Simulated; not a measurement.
## ThAs (zincblende structure)

The computed numbers are results of r²SCAN, scalar-relativistic (no spin polarisation) in a plane-wave PAW code at 500 eV, Γ-centred 10×10×10 mesh, 0.05 eV Gaussian smearing. The datasets are the program's generated set soft_2.

```yaml
crystal:
  lattice:
    - [0.00000, 3.31176, 3.31176]
    - [3.31176, 0.00000, 3.31176]
    - [3.31176, 3.31176, 0.00000]
  atoms:
    - { symbol: Th, position: [0.00000, 0.00000, 0.00000] }
    - { symbol: As, position: [0.25000, 0.25000, 0.25000] }
```

This is a trial structure; measured cells of the compound in the Crystallography Open Database are in space group Fm-3m (rock salt).

Question: Which orbitals carry the states at the Fermi level, and how many states are there?

Answer: Within 0.1 eV of it: Th 6d 61 %, Th 5f 23 % (shares among the projected shells). The density of states at the Fermi level is about 1.8 states/eV per cell, averaged over 0.3 eV.

Density of states (tetrahedra, averaged over 0.4 eV; states/eV per cell of 2 atoms; energy in eV from the Fermi level; projections on Löwdin-orthogonalised atomic orbitals, summed over sites):

```csv
E,total,Th 5f,Th 6d,As 4p,Th 7s,As 4s
-4.45,0.2,0.0,0.0,0.1,0.0,0.0
-4.05,1.7,0.0,0.5,0.9,0.2,0.0
-3.65,3.1,0.1,0.7,1.8,0.4,0.0
-3.25,3.0,0.1,1.1,1.7,0.0,0.0
-2.85,4.1,0.2,1.3,2.5,0.0,0.0
-2.45,2.1,0.2,0.5,1.4,0.0,0.0
-2.05,0.8,0.1,0.1,0.6,0.0,0.0
-1.65,0.0,0.0,0.0,0.0,0.0,0.0
-1.25,0.0,0.0,0.0,0.0,0.0,0.0
-0.85,0.0,0.0,0.0,0.0,0.0,0.0
-0.45,1.3,0.1,1.0,0.1,0.0,0.0
-0.05,1.8,0.4,1.1,0.1,0.1,0.0
0.35,1.9,0.8,0.7,0.1,0.2,0.0
0.75,4.7,2.3,2.0,0.1,0.1,0.0
1.15,8.0,6.5,1.2,0.1,0.1,0.0
1.55,11.6,10.8,0.6,0.0,0.0,0.0
1.95,11.5,9.4,1.7,0.2,0.1,0.0
2.35,3.9,1.3,2.4,0.1,0.1,0.0
2.75,2.9,0.7,1.4,0.2,0.3,0.0
3.15,1.2,0.3,0.4,0.2,0.1,0.0
3.55,0.8,0.2,0.2,0.1,0.1,0.1
3.95,1.6,0.2,0.7,0.2,0.1,0.1
4.35,2.5,0.2,1.3,0.3,0.2,0.3
4.75,2.8,0.2,1.2,0.6,0.2,0.2
```

With 27 valence electrons in the calculation's cell and no magnetic order, the bands, two electrons each, can't all be full or empty: band theory demands a metal. (Only strong correlation, outside this picture, could make a Mott insulator of it.) A formal count (Th⁴⁺, As³⁻) leaves 1 electron a formula unit beyond the anions' closed shells. It goes into the bands above the anion p states, which fits the metal found.

These numbers lack spin–orbit coupling. Spin polarisation wasn't tried.

The r2SCAN single point behind this (2 atoms in its input) took 83 s on 2 threads (processor not recorded). The program was a development build.
